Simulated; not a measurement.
Level of theory: DFT PBE, scalar-relativistic, plane waves, PAW. Settings: cutoff 420 eV, Γ-centred meshes spaced at most about 0.3 Å⁻¹, and about 0.25 Å⁻¹ or finer for metals (2π included), Gaussian smearing. No spin polarisation in the final relaxations.

All energies are static (0 K, no zero-point motion).

Two relaxed structures of CuSn₄:

A.

```
Cu Sn
1.0
    -4.27615    4.27615    1.68194
     4.27615   -4.27615    1.68194
     4.27615    4.27615   -1.68194
Cu Sn
1 4
Direct
  0.00000 0.00000 0.00000
  0.76569 0.54751 0.31320
  0.23431 0.45249 0.68680
  0.54751 0.23431 0.78182
  0.45249 0.76569 0.21818
```

B.

```
Cu Sn
1.0
     3.45376    0.00000    0.00000
    -1.72688    2.99105    0.00000
     0.00000    0.00000   24.03406
Cu Sn
2 8
Direct
  0.33333 0.66667 0.75000
  0.66667 0.33333 0.25000
  0.33333 0.66667 0.94403
  0.33333 0.66667 0.17090
  0.33333 0.66667 0.32910
  0.33333 0.66667 0.55597
  0.66667 0.33333 0.82910
  0.66667 0.33333 0.05597
  0.66667 0.33333 0.44403
  0.66667 0.33333 0.67090
```

Question: Which would you expect to be lower, and how large is the difference?

Answer: A is lower, by 21 meV/atom. A has space group I4/m (No. 87), 24.6 Å³/atom and no gap on its mesh; B has Cu and Sn ordered on hcp sites, space group P6_3/mmc (No. 194), 24.8 Å³/atom and no gap. Counting all near atoms (those within 1.25 times the shortest distance at each site; a plus sign parts nearer from farther groups; a slash parts the counts of unlike sites), A has Cu 8+2, Sn 2+8 and B has Cu 6, Sn 3+3/12. Even the lower one lies +0.10 eV/atom against the reference forms of the elements (uncorrected), so neither is stable at this level. In A, Cu is surrounded by 8 Sn at 2.86 Å and 2 Cu at 3.36 Å; Sn is surrounded by 2 Cu at 2.86 Å and 8 Sn at 3.26–3.36 Å. In B, around Cu lie 6 Sn at 2.76 Å and 6 Cu at 3.45 Å; around Sn on its first site lie 12 Sn at 3.35–3.45 Å; Sn on its second site is surrounded by 3 Cu at 2.76 Å and 9 Sn at 3.41–3.45 Å. Both come from invented guesses.

Cells relaxed within their symmetry can be saddle points.

Timing: of two of the runs behind this (PBE cell relaxation; inputs of 5 to 10 atoms), the shorter needed 9 min of wall time and the longer 18 min, on one thread of Arm Neoverse V2. Launch command: `dft run input.yaml --threads 1 --pin off --max-ram 2560MiB --backend cpu --events-out ev --progress --plain --runs-dir out`. The hosts were shared with other jobs. The program was a development build.
